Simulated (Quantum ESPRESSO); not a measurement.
# Mg3CF2 (P-3m1) in Quantum ESPRESSO: reference runs

Reference runs on Mg3CF2: the cell as given.

Program: Quantum ESPRESSO 7.5. These are calculated values, not measurements. Logs are shortened: lines on timing, memory, paths and dates and some standing lists are left out, and cuts for length are marked.

## Step 1: Starting point

The structure is trigonal, space group P-3m1 (No. 164). Conventional cell: a = 4.874 Å, b = 4.874 Å, c = 5.052 Å, α = 90.00°, β = 90.00°, γ = 120.00°. Around Mg (site symmetry 2/m) lie 2 F at 1.70 Å. C (site symmetry -3m) is surrounded by 6 F at 3.22 Å and 12 Mg at 3.51 Å. F (site symmetry 3m) has 3 Mg at 1.70 Å as nearest neighbours.

The cell was built by a generator and needn't be a form met in nature.

## Step 2: Single point, PBE

File pw.in:

```
&CONTROL
  calculation = 'scf'
  prefix = 'pwscf'
  outdir = './tmp'
  pseudo_dir = './pseudo'
  tprnfor = .true.
  tstress = .true.
  disk_io = 'nowf'
/
&SYSTEM
  ibrav = 0
  nat = 6
  ntyp = 3
  ecutwfc = 55
  ecutrho = 440
  nbnd = 19
  occupations = 'smearing'
  smearing = 'fd'
  degauss = 0.00367493
/
&ELECTRONS
  conv_thr = 1.2d-09
  electron_maxstep = 120
  mixing_beta = 0.5
/
ATOMIC_SPECIES
Mg    24.3050 Mg.pbe-n-kjpaw_psl.0.3.0.UPF
C     12.0110 C.pbe-n-kjpaw_psl.1.0.0.UPF
F     18.9984 f_pbe_v1.4.uspp.F.UPF
CELL_PARAMETERS angstrom
   4.8735935200    0.0000000000    0.0000000000
  -2.4367967600    4.2206558000    0.0000000000
   0.0000000000    0.0000000000    5.0518277700
ATOMIC_POSITIONS crystal
Mg     0.5000000000    0.5000000000    0.0000000000
Mg     0.5000000000    0.0000000000    0.0000000000
Mg     0.0000000000    0.5000000000    0.0000000000
C      0.0000000000    0.0000000000    0.5000000000
F      0.3333333300    0.6666666700    0.1900000000
F      0.6666666700    0.3333333300    0.8100000000
K_POINTS automatic
6 6 5 0 0 0
```

Potentials or basis: SSSP 1.3 efficiency PBE.

Command:

```sh
$ OMP_NUM_THREADS=1 pw.x -in pw.in > pw.out
```

pw.out:

```text
This program is part of the open-source Quantum ESPRESSO suite
     for quantum simulation of materials; please cite
         "P. Giannozzi et al., J. Phys.:Condens. Matter 21 395502 (2009);
         "P. Giannozzi et al., J. Phys.:Condens. Matter 29 465901 (2017);
         "P. Giannozzi et al., J. Chem. Phys. 152 154105 (2020);
     in publications or presentations arising from this work. More details at

     file Mg.pbe-n-kjpaw_psl.0.3.0.UPF: wavefunction(s)  3S renormalized
     file C.pbe-n-kjpaw_psl.1.0.0.UPF: wavefunction(s)  2S 2P renormalized
     Message from routine setup:
     using ibrav=0 with symmetry is DISCOURAGED, use correct ibrav instead

     G-vector sticks info
     --------------------
     sticks:   dense  smooth     PW     G-vecs:    dense   smooth      PW
     Sum        2575    1285    367               109293    38697    5947

     Using Slab Decomposition

     bravais-lattice index     =            0
     lattice parameter (alat)  =       9.2098  a.u.
     unit-cell volume          =     701.2524 (a.u.)^3
     number of atoms/cell      =            6
     number of atomic types    =            3
     number of electrons       =        24.00
     number of Kohn-Sham states=           19
     kinetic-energy cutoff     =      55.0000  Ry
     charge density cutoff     =     440.0000  Ry
     scf convergence threshold =      1.2E-09
     mixing beta               =       0.5000
     number of iterations used =            8  plain     mixing
     Exchange-correlation=  SLA  PW   PBX  PBC
                           (   1   4   3   4   0   0   0)

     celldm(1)=   9.209757  celldm(2)=   0.000000  celldm(3)=   0.000000
     celldm(4)=   0.000000  celldm(5)=   0.000000  celldm(6)=   0.000000

     crystal axes: (cart. coord. in units of alat)
               a(1) = (   1.000000   0.000000   0.000000 )
               a(2) = (  -0.500000   0.866025   0.000000 )
               a(3) = (   0.000000   0.000000   1.036571 )

     reciprocal axes: (cart. coord. in units 2 pi/alat)
               b(1) = (  1.000000  0.577350 -0.000000 )
               b(2) = (  0.000000  1.154701  0.000000 )
               b(3) = (  0.000000 -0.000000  0.964719 )

     PseudoPot. # 1 for Mg read from file:
     Mg.pbe-n-kjpaw_psl.0.3.0.UPF
     Pseudo is Projector augmented-wave + core cor, Zval =  2.0
     Generated using "atomic" code by A. Dal Corso  v.5.0.99 svn rev. 10869
     Shape of augmentation charge: PSQ
     Using radial grid of 1129 points,  4 beta functions with:
                l(1) =   0
                l(2) =   0
                l(3) =   1
                l(4) =   1
     Q(r) pseudized with 0 coefficients

     PseudoPot. # 2 for C  read from file:
     C.pbe-n-kjpaw_psl.1.0.0.UPF
     Pseudo is Projector augmented-wave + core cor, Zval =  4.0
     Generated using "atomic" code by A. Dal Corso  v.5.1
     Shape of augmentation charge: PSQ
     Using radial grid of 1073 points,  4 beta functions with:
                l(1) =   0
                l(2) =   0
                l(3) =   1
                l(4) =   1
     Q(r) pseudized with 0 coefficients

     PseudoPot. # 3 for F  read from file:
     f_pbe_v1.4.uspp.F.UPF
     Pseudo is Ultrasoft, Zval =  7.0
     Generated by new atomic code, or converted to UPF format
     Using radial grid of  799 points,  4 beta functions with:
                l(1) =   0
                l(2) =   0
                l(3) =   1
                l(4) =   1
     Q(r) pseudized with  8 coefficients,  rinner =    0.950   0.950   0.950

     atomic species   valence    mass     pseudopotential
     Mg                2.00    24.30500     Mg( 1.00)
     C                 4.00    12.01100     C ( 1.00)
     F                 7.00    18.99840     F ( 1.00)

     12 Sym. Ops., with inversion, found

   Cartesian axes

     site n.     atom                  positions (alat units)
         1        Mg     tau(   1) = (   0.2500000   0.4330127   0.0000000  )
         2        Mg     tau(   2) = (   0.5000000   0.0000000   0.0000000  )
         3        Mg     tau(   3) = (  -0.2500000   0.4330127   0.0000000  )
         4        C      tau(   4) = (   0.0000000   0.0000000   0.5182857  )
         5        F      tau(   5) = (  -0.0000000   0.5773503   0.1969486  )
         6        F      tau(   6) = (   0.5000000   0.2886751   0.8396229  )

     number of k points=    27  Fermi-Dirac smearing, width (Ry)=  0.0037
                       cart. coord. in units 2pi/alat
        k(    1) = (   0.0000000   0.0000000   0.0000000), wk =   0.0111111
        k(    2) = (   0.0000000   0.0000000   0.1929438), wk =   0.0222222
        k(    3) = (   0.0000000   0.0000000   0.3858875), wk =   0.0222222
        k(    4) = (   0.0000000   0.1924501   0.0000000), wk =   0.0666667
        k(    5) = (   0.0000000   0.1924501   0.1929438), wk =   0.0666667
        k(    6) = (   0.0000000   0.1924501   0.3858875), wk =   0.0666667
[... 19 lines left out ...]
        k(   26) = (  -0.1666667   0.4811252  -0.1929438), wk =   0.1333333
        k(   27) = (  -0.1666667   0.4811252  -0.3858875), wk =   0.1333333

     Dense  grid:   109293 G-vectors     FFT dimensions: (  64,  64,  64)

     Smooth grid:    38697 G-vectors     FFT dimensions: (  45,  45,  45)

     Initial potential from superposition of free atoms

     starting charge      23.9972, renormalised to      24.0000
     Starting wfcs are   24 randomized atomic wfcs

     Self-consistent Calculation

     iteration #  1     ecut=    55.00 Ry     beta= 0.50
     Davidson diagonalization with overlap
     ethr =  1.00E-02,  avg # of iterations =  3.9

     total energy              =    -215.46249795 Ry
     estimated scf accuracy    <       0.93483058 Ry

     iteration #  2     ecut=    55.00 Ry     beta= 0.50
     Davidson diagonalization with overlap
     ethr =  3.90E-03,  avg # of iterations =  2.0

     total energy              =    -215.59386580 Ry
     estimated scf accuracy    <       2.26896699 Ry

     iteration #  3     ecut=    55.00 Ry     beta= 0.50
     Davidson diagonalization with overlap
     ethr =  3.90E-03,  avg # of iterations =  2.1
[... 50 lines left out ...]
     total energy              =    -215.84993749 Ry
     estimated scf accuracy    <       0.00000008 Ry

     iteration # 11     ecut=    55.00 Ry     beta= 0.50
     Davidson diagonalization with overlap
     ethr =  3.23E-10,  avg # of iterations =  5.3

     total energy              =    -215.84993761 Ry
     estimated scf accuracy    <       0.00000004 Ry

     iteration # 12     ecut=    55.00 Ry     beta= 0.50
     Davidson diagonalization with overlap
     ethr =  1.81E-10,  avg # of iterations =  1.5

     End of self-consistent calculation

          k = 0.0000 0.0000 0.0000 (  4835 PWs)   bands (ev):

   -24.6999 -24.2793  -6.1973  -6.1973  -6.0181  -5.6913  -5.6913  -5.5088
    -5.0275   0.6081   2.4482   3.3220   3.3220   5.3615   6.7315   6.8120
     6.8120   8.1898   8.1898

          k = 0.0000 0.0000 0.1929 (  4829 PWs)   bands (ev):

   -24.6986 -24.2804  -6.1919  -6.1919  -6.0106  -5.6945  -5.6945  -5.6396
    -4.8678   0.1989   2.9843   3.3857   3.3857   5.2583   6.4602   6.4602
     7.1107   8.4337   8.4337

          k = 0.0000 0.0000 0.3859 (  4822 PWs)   bands (ev):

   -24.6964 -24.2822  -6.1831  -6.1831  -5.9814  -5.8025  -5.6997  -5.6997
    -4.6679  -0.2830   3.5053   3.5053   3.8997   4.8333   6.0026   6.0026
     7.9270   8.7399   8.7399
[... 25 lines left out ...]
          k = 0.0000 0.3849 0.1929 (  4837 PWs)   bands (ev):

   -24.6094 -24.3680  -6.2632  -6.2319  -6.1253  -5.7824  -5.6817  -5.5443
    -4.6531   0.8651   2.2071   3.3046   3.8146   4.4908   4.9162   6.2909
     7.6993   9.3922  10.5008

          k = 0.0000 0.3849 0.3859 (  4826 PWs)   bands (ev):

   -24.6080 -24.3689  -6.2821  -6.2133  -6.1685  -5.6981  -5.6981  -5.5713
    -4.6506   0.6212   2.4729   3.3147   3.4214   4.9485   5.5308   5.8665
     7.3626   9.5071  10.1531

          k = 0.0000-0.5774 0.0000 (  4864 PWs)   bands (ev):

   -24.5586 -24.4185  -6.3713  -6.2524  -6.0961  -5.6725  -5.6289  -5.6237
    -4.6341   1.1690   2.5844   3.0615   3.2265   4.1851   4.6298   6.5456
     8.4167   9.3888   9.6154

          k = 0.0000-0.5774 0.1929 (  4850 PWs)   bands (ev):

   -24.5581 -24.4188  -6.3567  -6.2405  -6.1350  -5.6830  -5.6537  -5.5779
    -4.6423   1.3945   1.8312   3.2872   3.4874   4.2524   4.9859   6.2494
     7.9650   9.5234   9.9315

          k = 0.0000-0.5774 0.3859 (  4842 PWs)   bands (ev):

   -24.5572 -24.4192  -6.3129  -6.2210  -6.2203  -5.7011  -5.6213  -5.5722
    -4.6560   1.2784   2.0022   2.8602   3.4008   4.7128   5.8261   5.8269
     7.3344   9.6555   9.9599

          k = 0.1667 0.2887 0.0000 (  4829 PWs)   bands (ev):

   -24.6291 -24.3488  -6.2994  -6.2152  -6.0565  -5.7781  -5.6843  -5.5270
    -4.7342   0.8945   2.7106   3.1084   3.1279   4.5185   5.2215   6.6632
     7.7711   9.1969   9.6815

          k = 0.1667 0.2887 0.1929 (  4830 PWs)   bands (ev):

   -24.6282 -24.3494  -6.2912  -6.2281  -6.0713  -5.7581  -5.6845  -5.5439
    -4.7106   0.7269   2.4499   3.1331   3.9066   4.2836   5.3034   6.4447
     7.8241   8.9043   9.9559

          k = 0.1667 0.2887 0.3859 (  4823 PWs)   bands (ev):
[... 29 lines left out ...]
          k = 0.3333 0.5774 0.1929 (  4836 PWs)   bands (ev):

   -24.4883 -24.4883  -6.4155  -6.1677  -6.1677  -5.7451  -5.5819  -5.5819
    -4.6360   1.9999   1.9999   2.0745   4.1882   4.1882   4.4614   6.9520
     6.9520   9.9360  11.0491

          k = 0.3333 0.5774 0.3859 (  4842 PWs)   bands (ev):

   -24.4880 -24.4880  -6.3164  -6.2018  -6.2018  -5.8484  -5.5656  -5.5656
    -4.6108   1.4929   2.4978   2.4978   3.5043   3.5043   5.6173   7.1049
     7.1049   9.1018  10.8988

          k = 0.0000 0.1925-0.1929 (  4829 PWs)   bands (ev):

   -24.6736 -24.3048  -6.2498  -6.2010  -6.0191  -5.7506  -5.6954  -5.5656
    -4.8086   0.3842   2.7262   3.3659   3.5790   4.6890   6.0055   6.4123
     7.9314   8.5509   8.6141

          k = 0.0000 0.1925-0.3859 (  4821 PWs)   bands (ev):

   -24.6717 -24.3064  -6.2641  -6.1903  -6.0283  -5.7149  -5.7026  -5.6597
    -4.6834  -0.0309   3.0417   3.4822   4.1587   4.4147   5.9556   5.9643
     8.0788   8.7349   8.8653

          k = 0.0000 0.3849-0.1929 (  4837 PWs)   bands (ev):

   -24.6094 -24.3680  -6.3472  -6.2255  -6.0889  -5.6895  -5.6678  -5.5547
    -4.7195   0.8965   2.3248   3.3165   3.5761   4.0780   5.5146   6.3009
     8.2009   9.0763   9.5361

          k = 0.0000 0.3849-0.3859 (  4826 PWs)   bands (ev):

   -24.6080 -24.3689  -6.3402  -6.2090  -6.1331  -5.7032  -5.6234  -5.5874
    -4.6928   0.6436   2.5298   3.2466   3.4300   4.5786   5.8657   6.0038
     7.5560   9.3170   9.5344

          k =-0.1667 0.4811-0.1929 (  4827 PWs)   bands (ev):

   -24.5581 -24.4188  -6.3833  -6.2215  -6.1217  -5.7172  -5.6208  -5.5703
    -4.6585   1.3348   2.1311   2.7401   3.9028   4.1462   4.9052   6.4713
     7.6775   9.5101  10.2521

          k =-0.1667 0.4811-0.3859 (  4844 PWs)   bands (ev):

   -24.5572 -24.4192  -6.3206  -6.2380  -6.1684  -5.7725  -5.5903  -5.5680
    -4.6467   1.1575   2.3180   2.8787   3.3555   4.2042   5.6112   6.4499
     7.5539   8.9722  10.3705

     the Fermi energy is     3.3212 ev

!    total energy              =    -215.84993761 Ry
     estimated scf accuracy    <          3.3E-10 Ry
     smearing contrib. (-TS)   =      -0.00329353 Ry
     internal energy E=F+TS    =    -215.84664409 Ry

     The total energy is F=E-TS. E is the sum of the following terms:
     one-electron contribution =     -83.12177725 Ry
     hartree contribution      =      52.15850882 Ry
     xc contribution           =     -28.29401803 Ry
     ewald contribution        =     -56.33637674 Ry
     one-center paw contrib.   =    -100.25298089 Ry

     convergence has been achieved in  12 iterations

     Forces acting on atoms (cartesian axes, Ry/au):

     atom    1 type  1   force =     0.00000000    0.00000000    0.00000000
     atom    2 type  1   force =     0.00000000    0.00000000    0.00000000
     atom    3 type  1   force =     0.00000000    0.00000000    0.00000000
     atom    4 type  2   force =     0.00000000    0.00000000    0.00000000
     atom    5 type  3   force =    -0.00000000   -0.00000000    0.22253182
     atom    6 type  3   force =    -0.00000000   -0.00000000   -0.22253182

     Total force =     0.314708     Total SCF correction =     0.000008

     Computing stress (Cartesian axis) and pressure

          total   stress  (Ry/bohr**3)                   (kbar)     P=      285.18
   0.00272582   0.00000000   0.00000000          400.98        0.00        0.00
   0.00000000   0.00272582   0.00000000            0.00      400.98        0.00
   0.00000000   0.00000000   0.00036418            0.00        0.00       53.57

=------------------------------------------------------------------------------=
   JOB DONE.
=------------------------------------------------------------------------------=
```

It took 70 s on 1 thread of Intel Xeon Platinum 8259CL at 2.50GHz (Skylake/Cascade Lake), shared host; peak memory 0.21 GiB.

Results:

* Free energy: -2936.7880 eV
* Pressure: 28.5 GPa
* Largest force: 5.722 eV/Å
* Band gap on the k mesh: none (metal or under the smearing width)

Forces in eV/Å, atoms in the order of the input:
```
Mg   0.000  0.000  0.000
Mg   0.000  0.000  0.000
Mg   0.000  0.000  0.000
C    0.000  0.000  0.000
F    0.000  0.000  5.722
F    0.000  0.000 -5.722
```

Caveat: the pressure on the cell as given is tens of GPa; forces of over 1 eV/Å show positions far from the minimum, so gaps and moduli don't describe the material at rest.
